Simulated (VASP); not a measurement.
# InGaAs2 (Ima2) in VASP: a series of runs, part 2 of 2

VASP 6.6.1. The steps go on from the part before.

### 4 Relaxation of cell and atoms, PBEsol

Contents of INCAR:

```
SYSTEM = InGaAs2
  PREC = Accurate
  ENCUT = 600
  EDIFF = 1E-6
  ISMEAR = 0
  SIGMA = 0.03
  LREAL = .FALSE.
  LASPH = .TRUE.
  NELM = 80
  ALGO = Normal
  ISIF = 3
  LWAVE = .FALSE.
  LCHARG = .FALSE.
  GGA = PS
  IBRION = 2
  NSW = 90
  EDIFFG = -0.01
  LUSENCCL = .FALSE.
```

Contents of KPOINTS:

```
regular mesh
0
G
  6 6 6
  0 0 0
```

Contents of POSCAR:

```
InGaAs2
1.0
   -5.8448500000      0.0000000000      5.8448500000
   -5.8448500000     -5.8448500000      0.0000000000
    0.0000000000     -5.8448500000      5.8448500000
Ga In As
4 4 8
Direct
    0.0000000000      0.5000000000      0.0000000000
    0.0000000000      0.0000000000      0.0000000000
    0.0000000000      0.5000000000      0.5000000000
    0.5000000000      0.0000000000      0.0000000000
    0.0000000000      0.0000000000      0.5000000000
    0.5000000000      0.5000000000      0.0000000000
    0.5000000000      0.5000000000      0.5000000000
    0.5000000000      0.0000000000      0.5000000000
    0.1250000000      0.1250000000      0.1250000000
    0.1250000000      0.6250000000      0.1250000000
    0.1250000000      0.1250000000      0.6250000000
    0.1250000000      0.6250000000      0.6250000000
    0.6250000000      0.1250000000      0.1250000000
    0.6250000000      0.6250000000      0.1250000000
    0.6250000000      0.1250000000      0.6250000000
    0.6250000000      0.6250000000      0.6250000000
```

Run with:

```
$ cat potpaw_PBE.64/Ga_d/POTCAR potpaw_PBE.64/In_d/POTCAR potpaw_PBE.64/As/POTCAR > POTCAR
$ mpirun -np 1 vasp_std > vasp.out
```

Run time: 81 min. Hardware: 1 × NVIDIA H100 80GB with 1 thread of AMD EPYC 7R13 (Zen 3), shared host; peak memory 2.6 GiB.

Results (log left out):

| Quantity | Value |
| --- | --- |
| Free energy | -69.9371 eV |
| Relaxed volume | 25.42 Å³/atom |
| Relaxed cell | a = 8.314 Å, b = 8.318 Å, c = 8.314 Å, α = 59.98°, β = 60.09°, γ = 59.98° |
| Space group after relaxing (to 0.05 Å) | Ima2 (No. 46) |
| Energy gained by relaxing | 37.3 meV/atom |
| Ionic steps | 10 |
| Pressure after relaxing | 0.0 GPa |
| Largest force after relaxing | 0.009 eV/Å |
| Band gap on the k mesh | 0.02 eV, direct |

Forces on the atoms (eV/Å):
```
Ga   0.000  0.000  0.003
Ga   0.000  0.000  0.003
Ga  -0.002  0.002 -0.001
Ga   0.002 -0.002 -0.001
In   0.004 -0.004 -0.001
In  -0.004  0.004 -0.001
In   0.000  0.000  0.009
In   0.000  0.000  0.009
As  -0.001  0.001 -0.004
As   0.001 -0.001 -0.004
As   0.008 -0.001 -0.003
As   0.001 -0.008 -0.003
As  -0.008  0.001 -0.003
As  -0.001  0.008 -0.003
As  -0.002  0.002 -0.001
As   0.002 -0.002 -0.001
```

Step by step:
```
step  energy change (eV)  largest force (eV/Å)  pressure (GPa)  volume (Å³)
   1              0.0000                1.3897            1.93       399.35
   2             -0.4674                0.5111           -1.23       417.00
   3             -0.4735                0.4291           -1.55       419.24
   4             -0.5918                0.1116           -0.13       407.87
   5             -0.5928                0.1115            0.09       406.62
   6             -0.5928                0.1141            0.03       406.87
   7             -0.5955                0.0460           -0.02       407.03
   8             -0.5959                0.0334           -0.03       407.11
   9             -0.5959                0.0342           -0.03       407.12
  10             -0.5962                0.0091            0.01       406.78
```

Final structure:
```xyz
16
Lattice="-5.8845 0.0025 5.8737 -5.8820 -5.8820 0.0000 0.0025 -5.8845 5.8737" Properties=species:S:1:pos:R:3 pbc="T T T"
Ga   -8.8231   -8.8231   11.7457
Ga   -5.8820   -5.8820   11.7457
Ga   -2.9406   -5.8825    2.9388
Ga   -8.8235   -5.8816    2.9388
In   -5.8870   -8.8181    2.9375
In   -5.8771   -2.9460    2.9375
In   -5.8820   -5.8820    5.8650
In   -2.9410   -2.9410    5.8650
As   -1.5251   -1.4159    1.4151
As   -4.3569   -4.4662    1.4151
As   -1.4696   -4.5287    4.4045
As   -4.2943   -7.3535    4.4045
As   -4.4125   -1.3533    4.4045
As   -7.4697   -4.4106    4.4045
As   -4.3501   -4.4730    7.4045
As   -7.4140   -7.2911    7.4045
```

Levels at points of the mesh, in eV from the valence-band top:
```tsv
k point	band 68	band 69	band 70	band 71	band 72	band 73	band 74	band 75	band 76	band 77
(0.00, 0.00, 0.00)	-0.90	-0.84	-0.25	-0.08	0.00	0.02	0.58	0.78	0.88	1.03
(0.50, 0.00, 0.00)	-1.65	-0.75	-0.75	-0.47	-0.46	0.83	1.40	1.90	1.92	1.96
(0.00, 0.50, 0.00)	-1.77	-0.65	-0.65	-0.56	-0.56	1.09	1.09	2.01	2.01	2.17
(0.50, 0.50, 0.00)	-1.41	-1.30	-1.16	-1.02	-0.86	1.84	1.89	2.32	2.35	2.67
(0.50, 0.00, 0.50)	-1.53	-1.22	-1.13	-1.13	-0.89	1.83	2.02	2.50	2.51	2.51
```

Caveat: the PAW data sets were made with another functional, which shifts forces and pressure a little; spin-orbit coupling is left out, which moves the levels of the heavy elements. PBEsol gaps usually lie below the measured ones, often by a third to a half.

### 5 Relaxation of cell and atoms, PBEsol

This run uses another cell than the first one, of 25.42 Å³/atom, 1.019 times its volume.

INCAR, as its differences from that of step 4:

```diff
@@ -3,3 +3,3 @@
   ENCUT = 600
-  EDIFF = 1E-6
+  EDIFF = 1E-7
   ISMEAR = 0
@@ -16,3 +16,3 @@
   NSW = 90
-  EDIFFG = -0.01
+  EDIFFG = -0.005
   LUSENCCL = .FALSE.
```

KPOINTS is that of step 4.

Contents of POSCAR:

```
InGaAs2                                 
1.0
   -5.8845464050      0.0025103661      5.8736601877
   -5.8820360389     -5.8820360389      0.0000000000
    0.0025103661     -5.8845464050      5.8736601877
  Ga              In              As            
     4     4     8
Direct
     0.9998653810907159    0.5001346189092841    0.9998653810907159
     0.9998653810907159    0.0001346189092842    0.9998653810907159
     0.0003027106289671    0.4998331097662941    0.5000310698384450
     0.5000310698384450    0.9998331097662940    0.0003027106289671
     0.0011091044418011    0.9999459305160481    0.4989990345261029
     0.4989990345261029    0.4999459305160479    0.0011091044418011
     0.4992612849987724    0.5007387150012276    0.4992612849987724
     0.4992612849987724    0.0007387150012275    0.4992612849987724
     0.1297396569704408    0.1295397399837613    0.1111808630620365
     0.1111808630620365    0.6295397399837614    0.1297396569704408
     0.1151179827128539    0.1349410579417695    0.6347631289221216
     0.1151179827128539    0.6151778304232549    0.6347631289221216
     0.6347631289221216    0.1151778304232550    0.1151179827128539
     0.6347631289221216    0.6349410579417695    0.1151179827128539
     0.6198691777074750    0.1196889974583605    0.6407528273758040
     0.6407528273758040    0.6196889974583604    0.6198691777074750
```

Potentials or basis: VASP PAW PBE potentials, release 64 (Ga_d, In_d, As).

Run with:

```
$ cat potpaw_PBE.64/Ga_d/POTCAR potpaw_PBE.64/In_d/POTCAR potpaw_PBE.64/As/POTCAR > POTCAR
$ mpirun -np 1 vasp_std > vasp.out
```

OUTCAR:

```text
SYSTEM = InGaAs2
   PREC = Accurate
   ENCUT = 600
   EDIFF = 1E-7
   ISMEAR = 0
   LREAL = .FALSE.
   LASPH = .TRUE.
   NELM = 80
   ISIF = 3
   GGA = PS
   IBRION = 2
   NSW = 90
   EDIFFG = -0.005

 ion  position               nearest neighbor table
   1  1.000  0.500  1.000-  12 2.48  14 2.48   9 2.52  10 2.52
   2  1.000  0.000  1.000-  11 2.48  13 2.48  10 2.52   9 2.52
   3  0.000  0.500  0.500-  16 2.44  11 2.48  12 2.48  10 2.52
   4  0.500  1.000  0.000-  15 2.44  14 2.48  13 2.48   9 2.52
   5  0.001  1.000  0.499-  15 2.59  12 2.61  11 2.61   9 2.63
   6  0.499  0.500  0.001-  16 2.59  14 2.61  13 2.61  10 2.63
[... 8 lines left out ...]
  15  0.620  0.120  0.641-   4 2.44   7 2.59   8 2.59   5 2.59
  16  0.641  0.620  0.620-   3 2.44   7 2.59   8 2.59   6 2.59

  LATTYP: Found a body centered orthorhombic cell.
 ALAT       =     8.3184551406
 B/A-ratio  =     1.0008535705
 C/A-ratio  =     1.4121997627

  Lattice vectors:

 A1 = (   0.0025103661,  -5.8845464050,  -5.8736601877)
 A2 = (  -0.0025103661,   5.8845464050,  -5.8736601877)
 A3 = (   5.8845464050,  -0.0025103661,   5.8736601877)

Analysis of symmetry for initial positions (statically):
=====================================================================
 Subroutine PRICEL returns:
[... 211 lines left out ...]
  -------------------------------------------------------------------------------------
  Total        0.0495687      0.0495687      0.0211482     -0.0619497      0.0000000      0.0000000
  in kB        0.1952329      0.1952329      0.0832952     -0.2439975      0.0000000      0.0000000
  external PRESSURE =       0.1579203 kB  Pullay stress =       0.0000000 kB
[... 137 lines left out ...]
--------------------------------------- Ionic step        4  -------------------------------------------

 number of electron     144.0000030 magnetization

 Free energy of the ion-electron system (eV)
  ---------------------------------------------------
  ext. energy  EPLUGINS =         0.00000000
  ---------------------------------------------------
  free energy    TOTEN  =       -69.93802282 eV

  energy without entropy =      -69.93788299  energy(sigma->0) =      -69.93795290

 E-fermi :   4.0350     XC(G=0):  -9.4582

 val. band max:        4.0248756047   @ k =   0.0000   0.0000   0.0000
 cond. band min:       4.0451870157   @ k =   0.0000   0.0000   0.0000
 fundamental gap:      0.0203114110
 Fermi energy:         4.0350338380

 k-point     1 :       0.0000    0.0000    0.0000
  band No.  band energies     occupation
      1     -10.8554      2.00000
      2     -10.8550      2.00000
      3     -10.8524      2.00000
      4     -10.8417      2.00000
      5     -10.8211      2.00000
      6     -10.8071      2.00000
[... 2077 lines left out ...]
     83       7.9152      0.00000
     84       7.9843      0.00000

 [... further k-points ...]

 [bands above 84 left out]

------------------------ aborting loop because EDIFF is reached ----------------------------------------

  FORCE on cell =-STRESS in cart. coord.  units (eV):
  Direction    XX          YY          ZZ          XY          YZ          ZX
  --------------------------------------------------------------------------------------
  -------------------------------------------------------------------------------------
  Total       -0.0011305     -0.0011305     -0.0126471      0.0031766      0.0000000      0.0000000
  in kB       -0.0044518     -0.0044518     -0.0498009      0.0125085      0.0000000      0.0000000
  external PRESSURE =      -0.0195681 kB  Pullay stress =       0.0000000 kB
[... 31 lines left out ...]
  FREE ENERGIE OF THE ION-ELECTRON SYSTEM (eV)
  ---------------------------------------------------
  free  energy   TOTEN  =       -69.9380228153 eV

  energy  without entropy=      -69.9378829903  energy(sigma->0) =      -69.93795290

 reached required accuracy - stopping structural energy minimisation
```

It took 37 min on 1 × NVIDIA H100 80GB with 1 thread of AMD EPYC 7R13 (Zen 3), shared host; peak memory 2.6 GiB.

What came out:

| Item | Value |
| --- | --- |
| Free energy | -69.9380 eV |
| Relaxed volume | 25.43 Å³/atom |
| Relaxed cell | a = 8.315 Å, b = 8.318 Å, c = 8.315 Å, α = 59.99°, β = 60.11°, γ = 59.99° |
| Space group after relaxing (to 0.05 Å) | Ima2 (No. 46) |
| Energy gained by relaxing | 0.0 meV/atom |
| Ionic steps | 4 |
| Pressure after relaxing | 0.0 GPa |
| Band gap on the k mesh | 0.02 eV, direct |

Forces on the atoms (eV/Å):
```
Ga   0.000  0.000  0.000
Ga   0.000  0.000  0.000
Ga   0.000  0.000  0.000
Ga   0.000  0.000  0.000
In   0.000  0.000 -0.003
In   0.000  0.000 -0.003
In   0.000  0.000 -0.002
In   0.000  0.000 -0.002
As   0.000  0.000  0.001
As   0.000  0.000  0.001
As   0.001  0.001  0.001
As  -0.001 -0.001  0.001
As  -0.001 -0.001  0.001
As   0.001  0.001  0.001
As   0.001 -0.001  0.001
As  -0.001  0.001  0.001
```

Final structure:
```cif
data_structure
_symmetry_space_group_name_H-M 'P 1'
_symmetry_Int_Tables_number 1
_cell_length_a 8.3147
_cell_length_b 8.3180
_cell_length_c 8.3147
_cell_angle_alpha 59.987
_cell_angle_beta 60.107
_cell_angle_gamma 59.987
_cell_volume 406.88
loop_
_atom_site_label
_atom_site_type_symbol
_atom_site_fract_x
_atom_site_fract_y
_atom_site_fract_z
_atom_site_occupancy
Ga1 Ga 0.99988 0.50012 0.99988 1
Ga2 Ga 0.99988 0.00012 0.99988 1
Ga3 Ga 0.00031 0.49985 0.49999 1
Ga4 Ga 0.49999 0.99985 0.00031 1
In1 In 0.00104 0.99997 0.49902 1
In2 In 0.49902 0.49997 0.00104 1
In3 In 0.49930 0.50070 0.49930 1
In4 In 0.49930 0.00070 0.49930 1
As1 As 0.12973 0.12956 0.11115 1
As2 As 0.11115 0.62956 0.12973 1
As3 As 0.11507 0.13490 0.63481 1
As4 As 0.11507 0.61523 0.63481 1
As5 As 0.63481 0.11523 0.11507 1
As6 As 0.63481 0.63490 0.11507 1
As7 As 0.61991 0.11968 0.64074 1
As8 As 0.64074 0.61968 0.61991 1
```

Caveat: the PAW data sets were made with another functional, which shifts forces and pressure a little; spin-orbit coupling is left out, which moves the levels of the heavy elements. PBEsol gaps usually lie below the measured ones, often by a third to a half.
